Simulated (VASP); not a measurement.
Input of a VASP 6.6.1 run:

INCAR

```
  PREC = Accurate
  ENCUT = 600
  EDIFF = 1E-7
  ISMEAR = 0
  SIGMA = 0.1
  LREAL = F
  LASPH = T
  NELM = 100
  ALGO = Normal
  ISIF = 3
  LWAVE = F
  LCHARG = F
  GGA = PS
  IBRION = 2
  NSW = 90
  EDIFFG = -0.005
```

The input KPOINTS:

```
Automatic mesh
0
Gamma
  20 20 20
```

POSCAR

```
Ni
1.0
   -1.3967612200      1.3967612200      1.3967612200
    1.3967612200     -1.3967612200      1.3967612200
    1.3967612200      1.3967612200     -1.3967612200
Ni
1
Direct
    0.0000000000      0.0000000000      0.0000000000
```

Potentials or basis: VASP PAW PBE potentials, release 64 (Ni).

Command:

```bash
$ cat potpaw_PBE.64/Ni/POTCAR > POTCAR
$ mpirun -np 1 vasp_std > vasp.out
```

Question: Estimate the band gap on the k mesh.

Answer: None (metal or under the smearing width).

Question: Estimate the relaxed volume.

Answer: 10.37 Å³/atom.

Question: What does it give for the relaxed cell?

Answer: a = 2.380 Å, b = 2.380 Å, c = 2.380 Å, α = 109.47°, β = 109.47°, γ = 109.47°.

The path:
| step | energy change (eV) | largest force (eV/Å) | pressure (GPa) | volume (Å³) |
| --- | --- | --- | --- | --- |
| 1 | 0.0000 | 0.0000 | -9.99 | 10.90 |
| 2 | 0.0022 | 0.0000 | 12.99 | 9.86 |
| 3 | -0.0173 | 0.0000 | -0.09 | 10.38 |
| 4 | -0.0173 | 0.0000 | 0.14 | 10.37 |
| 5 | -0.0173 | 0.0000 | -0.12 | 10.38 |
| 6 | -0.0174 | 0.0000 | 0.01 | 10.37 |

Caveat: the PAW data sets were made with another functional, which shifts forces and pressure a little; the run has no spin polarisation. Spin polarisation is off, so any magnetic state and its effect on volume and gap are missing.

Time and hardware: the PBEsol cell relaxation behind this took 55 s (wall time) on one MPI rank of Intel Xeon Platinum 8488C (Sapphire Rapids). The host was shared with other jobs.
